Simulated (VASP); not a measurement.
# Zr3B2 (Pm-3m) in VASP: notebook

One crystal, Zr3B2, is run at these levels: PBE, RPBE; tasks: relaxation of cell and atoms, relaxation of the atoms.

Program: VASP 6.6.1. These are calculated values, not measurements. Logs are shortened: lines on timing, memory, paths and dates and some standing lists are left out, and cuts for length are marked.

## Step 1: The crystal as given

It takes space group Pm-3m (No. 221, cubic). The conventional cell has a = 3.611 Å, b = 3.611 Å, c = 3.611 Å, α = 90.00°, β = 90.00°, γ = 90.00°. Zr (site symmetry 4/mmm) has 2 B at 1.81 Å as nearest neighbours. Around B (site symmetry m-3m) lie 12 Zr at 2.55 Å. Around B (site symmetry m-3m) lie 6 Zr at 1.81 Å.

The cell was built by a generator and needn't be a form met in nature.

## Step 2: Relaxation of cell and atoms, PBE

File INCAR:

```
PREC = Accurate ; ENCUT = 600
EDIFF = 1E-6 ; ISMEAR = 1
SIGMA = 0.1 ; LREAL = False
LASPH = True ; NELM = 60
ALGO = Fast ; ISIF = 3
LWAVE = False ; LCHARG = False
GGA = PE ; IBRION = 2
NSW = 60 ; EDIFFG = -0.02
```

File KPOINTS:

```
Automatic mesh
0
Gamma
  7 7 7
```

File POSCAR:

```
Zr3B2
1.0
    3.6107492400      0.0000000000      0.0000000000
    0.0000000000      3.6107492400      0.0000000000
    0.0000000000      0.0000000000      3.6107492400
Zr B
3 2
Direct
    0.5000000000      0.0000000000      0.0000000000
    0.0000000000      0.5000000000      0.0000000000
    0.0000000000      0.0000000000      0.5000000000
    0.5000000000      0.5000000000      0.5000000000
    0.0000000000      0.0000000000      0.0000000000
```

Potentials or basis: VASP PAW PBE potentials, release 64 (Zr_sv, B).

Command:

```console
$ cat potpaw_PBE.64/Zr_sv/POTCAR potpaw_PBE.64/B/POTCAR > POTCAR
$ mpirun -np 1 vasp_std > vasp.out
```

OUTCAR:

```text
PREC = Accurate
   ENCUT = 600
   EDIFF = 1E-6
   ISMEAR = 1
   LREAL = False
   LASPH = True
   NELM = 60
   ISIF = 3
   GGA = PE
   IBRION = 2
   NSW = 60
   EDIFFG = -0.02

 ion  position               nearest neighbor table
   1  0.500  0.000  0.000-   5 1.81   5 1.81   4 2.55   2 2.55   3 2.55   4 2.55   2 2.55   4 2.55
                             4 2.55   2 2.55   3 2.55   3 2.55   3 2.55   2 2.55
   2  0.000  0.500  0.000-   5 1.81   5 1.81   4 2.55   1 2.55   3 2.55   4 2.55   1 2.55   3 2.55
                             3 2.55   3 2.55   1 2.55   4 2.55   4 2.55   1 2.55
   3  0.000  0.000  0.500-   5 1.81   5 1.81   4 2.55   1 2.55   1 2.55   2 2.55   2 2.55   2 2.55
                             4 2.55   2 2.55   1 2.55   4 2.55   1 2.55   4 2.55
   4  0.500  0.500  0.500-   1 2.55   2 2.55   3 2.55   1 2.55   2 2.55   1 2.55   3 2.55   1 2.55
                             2 2.55   3 2.55   2 2.55   3 2.55
   5  0.000  0.000  0.000-   1 1.81   2 1.81   3 1.81   3 1.81   2 1.81   1 1.81

  LATTYP: Found a simple cubic cell.
 ALAT       =     3.6107492400

  Lattice vectors:

 A1 = (   3.6107492400,   0.0000000000,   0.0000000000)
 A2 = (   0.0000000000,   3.6107492400,   0.0000000000)
 A3 = (   0.0000000000,   0.0000000000,   3.6107492400)

Analysis of symmetry for initial positions (statically):
=====================================================================
 Subroutine PRICEL returns:
 Original cell was already a primitive cell.

 Routine SETGRP: Setting up the symmetry group for a
 simple cubic supercell.

 Subroutine GETGRP returns: Found 48 space group operations
 (whereof 48 operations were pure point group operations)
 out of a pool of 48 trial point group operations.

The static configuration has the point symmetry O_h .

Analysis of symmetry for dynamics (positions and initial velocities):
=====================================================================
 Subroutine PRICEL returns:
 Original cell was already a primitive cell.

 Routine SETGRP: Setting up the symmetry group for a
 simple cubic supercell.

 Subroutine GETGRP returns: Found 48 space group operations
 (whereof 48 operations were pure point group operations)
 out of a pool of 48 trial point group operations.

The dynamic configuration has the point symmetry O_h .

 Subroutine INISYM returns: Found 48 space group operations
 (whereof 48 operations are pure point group operations),
 and found     1 'primitive' translations

----------------------------------------------------------------------------------------

                                     Primitive cell

  volume of cell :      47.0752

  direct lattice vectors                    reciprocal lattice vectors
     3.610749240  0.000000000  0.000000000     0.276950830  0.000000000  0.000000000
     0.000000000  3.610749240  0.000000000     0.000000000  0.276950830  0.000000000
     0.000000000  0.000000000  3.610749240     0.000000000  0.000000000  0.276950830

  length of vectors
     3.610749240  3.610749240  3.610749240     0.276950830  0.276950830  0.276950830

  position of ions in fractional coordinates (direct lattice)
     0.500000000  0.000000000  0.000000000
     0.000000000  0.500000000  0.000000000
     0.000000000  0.000000000  0.500000000
     0.500000000  0.500000000  0.500000000
     0.000000000  0.000000000  0.000000000

  ion indices of the primitive-cell ions
   primitive index   ion index
                 1           1
                 2           2
                 3           3
                 4           4
                 5           5

----------------------------------------------------------------------------------------

 KPOINTS: Automatic mesh

Automatic generation of k-mesh.
 Grid dimensions read from file:
 generate k-points for:    7    7    7

 Generating k-lattice:

  Cartesian coordinates                     Fractional coordinates (reciprocal lattice)
     0.039564404  0.000000000  0.000000000     0.142857143  0.000000000  0.000000000
     0.000000000  0.039564404  0.000000000     0.000000000  0.142857143  0.000000000
     0.000000000  0.000000000  0.039564404     0.000000000  0.000000000  0.142857143

  Length of vectors
     0.039564404  0.039564404  0.039564404

  Shift w.r.t. Gamma in fractional coordinates (k-lattice)
     0.000000000  0.000000000  0.000000000

 Subroutine IBZKPT returns following result:
 ===========================================

 Found     20 irreducible k-points:

 Following reciprocal coordinates:
            Coordinates               Weight
  0.000000  0.000000  0.000000      1.000000
  0.142857  0.000000  0.000000      6.000000
  0.285714  0.000000  0.000000      6.000000
  0.428571  0.000000  0.000000      6.000000
  0.142857  0.142857  0.000000     12.000000
  0.285714  0.142857  0.000000     24.000000
[... 12 lines left out ...]
  0.428571  0.428571  0.285714     24.000000
  0.428571  0.428571  0.428571      8.000000
   k-points           NKPTS =     20   k-points in BZ     NKDIM =     20   number of bands    NBANDS=     25
   number of dos      NEDOS =    301   number of ions     NIONS =      5
   total plane-waves  NPLWV =  27000
   dimension x,y,z NGX =    30 NGY =   30 NGZ =   30
   dimension x,y,z NGXF=    60 NGYF=   60 NGZF=   60
   ions per type =               3   2
   NGX,Y,Z   is equivalent  to a cutoff of  13.81, 13.81, 13.81 a.u.
   NGXF,Y,Z  is equivalent  to a cutoff of  27.63, 27.63, 27.63 a.u.
 SYSTEM =  unknown system
   PREC   = accura    normal or accurate (medium, high low for compatibility)
   ISTART =      0    job   : 0-new  1-cont  2-samecut
   ICHARG =      2    charge: 1-file 2-atom 10-const
   ISPIN  =      1    spin polarized calculation?
   LNONCOLLINEAR =      F non collinear calculations
   LSORBIT =      F    spin-orbit coupling
   LASPH  =      T    aspherical Exc in radial PAW
   ENCUT  =  600.0 eV  44.10 Ry    6.64 a.u.   7.21  7.21  7.21*2*pi/ulx,y,z
   NELM   =     60;   NELMIN=  2; NELMDL= -5     # of ELM steps
   EDIFF  = 0.1E-05   stopping-criterion for ELM
   LREAL  =      F    real-space projection
   EDIFFG = -.2E-01   stopping-criterion for IOM
   NSW    =     60    number of steps for IOM
   IBRION =      2    ionic relax: 0-MD 1-quasi-New 2-CG
   NFREE  =      1    steps in history (QN), initial steepest desc. (CG)
   ISIF   =      3    stress and relaxation
   ISYM   =      2    0-nonsym 1-usesym 2-fastsym
   POTIM  = 0.5000    time-step for ionic-motion
   TEBEG  =    0.0;   TEEND  =   0.0 temperature during run
   PSTRESS=    0.0 pullay stress
   NELECT =      42.0000    total number of electrons
   NUPDOWN=      -1.0000    fix difference up-down
   EMIN   =  10.00;   EMAX   =-10.00  energy-range for DOS
   EFERMI =   0.00;   METHOD = LEGACY
   ISMEAR =     1;   SIGMA  =   0.10  broadening in eV -4-tet -1-fermi 0-gaus
   EFERMI_NEDOS =   21; number of points for ismear=-14 and -15
   IALGO  =     68    algorithm
   IMIX   =      4    mixing-type and parameters
     AMIX     =   0.40;   BMIX     =  1.00
     AMIX_MAG =   1.60;   BMIX_MAG =  1.00
  volume/ion in A,a.u.               =       9.42        63.54
  Fermi-wavevector in a.u.,A,eV,Ry     =   1.576016  2.978238 33.794507  2.483826
  Thomas-Fermi vector in A             =   2.676913
   LORBIT       =      0    0 simple, 1 ext, 2 COOP (PROOUT), +10 PAW based schemes
   GGA     = PE    functional components
   LHFCALC =     F    Hartree Fock is set to
   AEXX    =    0.0000 exact exchange contribution
   IVDW    =     0    specifies the selected vdW correction
   LEPSILON=     F    determine dielectric tensor
   LRPA    =     F    only Hartree local field effects (RPA)
 conjugate gradient relaxation of ions
 non-spin polarized calculation
 RMM-DIIS sequential band-by-band and
 Methfessel and Paxton  Order N= 1 SIGMA  =   0.10
  energy-cutoff  :      600.00
  volume of cell :       47.08
 maximum number of plane-waves:      1588
 NGX is ok and might be reduce to    30
   NGX = 15   NGY = 15   NGZ = 15

--------------------------------------- Ionic step        1  -------------------------------------------

 number of electron      42.0000000 magnetization

 Free energy of the ion-electron system (eV)
  ---------------------------------------------------
  ext. energy  EPLUGINS =         0.00000000
  ---------------------------------------------------
  free energy    TOTEN  =       -18.11547190 eV

  energy without entropy =      -18.11661228  energy(sigma->0) =      -18.11585203

 E-fermi :  15.7804     XC(G=0): -14.0568

 val. band max:       15.7801003210   @ k =   0.4286   0.2857   0.1429
 cond. band min:      15.8037633390   @ k =   0.1429   0.1429   0.0000
 fundamental gap:      0.0236630181
 Fermi energy:        15.7803822844
[... 596 lines left out ...]
--------------------------------------- Ionic step        2  -------------------------------------------

 number of electron      41.9999951 magnetization

------------------------ aborting loop EDIFF was not reached (unconverged)  ----------------------------

  FORCE on cell =-STRESS in cart. coord.  units (eV):
  Direction    XX          YY          ZZ          XY          YZ          ZX
  --------------------------------------------------------------------------------------
  -------------------------------------------------------------------------------------
  Total       17.0661825     17.0661825     17.0661825      0.0000000     -0.0000000     -0.0000000
  in kB      130.5916970    130.5916970    130.5916970      0.0000000     -0.0000000     -0.0000000
  external PRESSURE =     130.5916970 kB  Pullay stress =       0.0000000 kB
[... 26 lines left out ...]
--------------------------------------- Ionic step        3  -------------------------------------------

 number of electron      42.0000074 magnetization

------------------------ aborting loop EDIFF was not reached (unconverged)  ----------------------------

  FORCE on cell =-STRESS in cart. coord.  units (eV):
  Direction    XX          YY          ZZ          XY          YZ          ZX
  --------------------------------------------------------------------------------------
  -------------------------------------------------------------------------------------
  Total      -33.0877896    -33.0877896    -33.0877896      0.0000000      0.0000000     -0.0000000
  in kB     -173.4012021   -173.4012021   -173.4012021      0.0000000      0.0000000     -0.0000000
  external PRESSURE =    -173.4012021 kB  Pullay stress =       0.0000000 kB
[... 590 lines left out ...]
     24       1.7705     -0.00000
     25       1.8059     -0.00000

[... ionic steps 4 to 7 ...]

--------------------------------------- Ionic step        8  -------------------------------------------

 number of electron      42.0000002 magnetization

------------------------ aborting loop because EDIFF is reached ----------------------------------------
[... 73 lines left out ...]
--------------------------------------- Ionic step       10  -------------------------------------------

 number of electron      42.0000002 magnetization

 Free energy of the ion-electron system (eV)
  ---------------------------------------------------
  ext. energy  EPLUGINS =         0.00000000
  ---------------------------------------------------
  free energy    TOTEN  =       -37.64122537 eV

  energy without entropy =      -37.63615749  energy(sigma->0) =      -37.63953608

 E-fermi :   7.5439     XC(G=0): -10.8563

 val. band max:        7.5125350624   @ k =   0.2857   0.2857   0.0000
 cond. band min:       7.5489305050   @ k =   0.4286   0.1429   0.0000
 fundamental gap:      0.0363954427
 Fermi energy:         7.5438831351
[... 590 lines left out ...]
  FREE ENERGIE OF THE ION-ELECTRON SYSTEM (eV)
  ---------------------------------------------------
  free  energy   TOTEN  =       -37.6412253723 eV

  energy  without entropy=      -37.6361574900  energy(sigma->0) =      -37.63953608

 reached required accuracy - stopping structural energy minimisation
```

Run time: 18 min. Hardware: 1 thread of Intel Xeon Platinum 8488C (Sapphire Rapids), shared host; peak memory 0.18 GiB.

Results:

```
Free energy                            : -37.6412 eV
Relaxed volume                         : 18.06 Å³/atom
Relaxed cell                           : a = 4.487 Å, b = 4.487 Å, c = 4.487 Å, α = 90.00°, β = 90.00°, γ = 90.00°
Space group after relaxing (to 0.05 Å) : Pm-3m (No. 221)
Energy gained by relaxing              : 3905.2 meV/atom
Ionic steps                            : 10
Pressure after relaxing                : 0.0 GPa
Band gap on the k mesh                 : none (metal or under the smearing width)
```

The path:
```csv
step,energy change (eV),largest force (eV/Å),pressure (GPa),volume (Å³)
1,0.0000,0.0000,227.36,47.08
2,103.6817,0.0000,13.06,209.38
3,24.7518,0.0000,-17.34,305.72
4,-2.0815,0.0000,-18.63,239.46
5,-4.4133,0.0000,-18.49,220.49
6,-5.1784,0.0000,-18.63,214.34
7,-19.4842,0.0000,-4.01,93.55
8,-19.5256,0.0000,0.23,90.15
9,-19.5256,0.0000,-0.22,90.49
10,-19.5258,0.0000,0.00,90.32
```

Final structure:
```
CELL_PARAMETERS angstrom
4.48667 0.00000 0.00000
0.00000 4.48667 0.00000
0.00000 0.00000 4.48667
ATOMIC_POSITIONS crystal
Zr 0.50000 0.00000 0.00000
Zr 0.00000 0.50000 0.00000
Zr 0.00000 0.00000 0.50000
B 0.50000 0.50000 0.50000
B 0.00000 0.00000 0.00000
```

Levels at points of the mesh, in eV from the Fermi level:
| k point | band 19 | band 20 | band 21 | band 22 | band 23 | band 24 |
| --- | --- | --- | --- | --- | --- | --- |
| (0.00, 0.00, 0.00) | -1.49 | -0.19 | -0.19 | -0.19 | 1.89 | 1.89 |

Caveat: the volume moved by over 15 % at a fixed basis, so the end points are rough.

## Step 3: Relaxation of the atoms, RPBE

File INCAR:

```
ALGO = Fast ; EDIFF = 1E-6
EDIFFG = -0.01 ; ENCUT = 520
GGA = RP ; IBRION = 2
ISIF = 2 ; ISMEAR = 1
LASPH = T ; LCHARG = F
LREAL = F ; LWAVE = F
NELM = 60 ; NSW = 40
PREC = Accurate ; SIGMA = 0.1
```

File KPOINTS:

```
k-points
0
Gamma
  7 7 7
```

POSCAR is that of step 2.

Potentials or basis: VASP PAW PBE potentials, release 64 (Zr_sv, B).

Command:

```console
$ cat potpaw_PBE.64/Zr_sv/POTCAR potpaw_PBE.64/B/POTCAR > POTCAR
$ mpirun -np 1 vasp_std > vasp.out
```

It took 40 s on 1 thread of Intel Xeon Platinum 8488C (Sapphire Rapids), shared host; peak memory 0.16 GiB.

It converged, with:

* Free energy: -15.4683 eV
* Pressure after relaxing: 231.8 GPa
* Band gap on the k mesh: none (metal or under the smearing width)

Final structure:
```xyz
5
Lattice="3.6107 0.0000 0.0000 0.0000 3.6107 0.0000 0.0000 0.0000 3.6107" Properties=species:S:1:pos:R:3 pbc="T T T"
Zr    1.8054    0.0000    0.0000
Zr    0.0000    1.8054    0.0000
Zr    0.0000    0.0000    1.8054
B     1.8054    1.8054    1.8054
B     0.0000    0.0000    0.0000
```

Levels at points of the mesh, in eV from the Fermi level:
```tsv
k point	band 17	band 18	band 19	band 20	band 21	band 22	band 23	band 24	band 25
(0.00, 0.00, 0.00)	-4.50	-3.28	-3.28	0.89	0.89	0.89	4.69	4.69	4.69
```

Caveat: the relaxation stopped at its first step, so nothing moved; the pressure on the cell as given is tens of GPa; the PAW data sets were made with another functional, which shifts forces and pressure a little.

## Step 4: For comparison

An earlier run on the cell as given: functional PBE; potentials or basis VASP PAW PBE potentials, release 64 (Zr_sv, B); cutoff 520 eV; k mesh 7 × 7 × 7; occupations fermi-dirac, width 0.05 eV; no spin polarisation.

- Pressure: 227.2 GPa
- Band gap on the k mesh: none (metal or under the smearing width)

## Step 5: Summary

```tsv
task	level	cell	cutoff (eV)	smearing	gap on the mesh (eV)	pressure (GPa)
relaxation of cell and atoms	PBE	relaxed	600	methfessel-paxton 0.1 eV	none	0.0
relaxation of the atoms	RPBE	atoms relaxed	520	methfessel-paxton 0.1 eV	none	231.8
single point	PBE	as given	520	fermi-dirac 0.05 eV	none	227.2
```

Alike in all rows: potentials or basis VASP PAW PBE potentials, release 64 (Zr_sv, B); no spin polarisation; k mesh 7 × 7 × 7.

Caveats: the pressure on the cell as given is tens of GPa (some runs); the volume moved by over 15 % at a fixed basis, so the end points are rough (some runs); the relaxation stopped at its first step, so nothing moved (some runs); the PAW data sets were made with another functional, which shifts forces and pressure a little (some runs).

Total energies depend on the potentials used, so only differences within one code and one set of settings carry meaning.
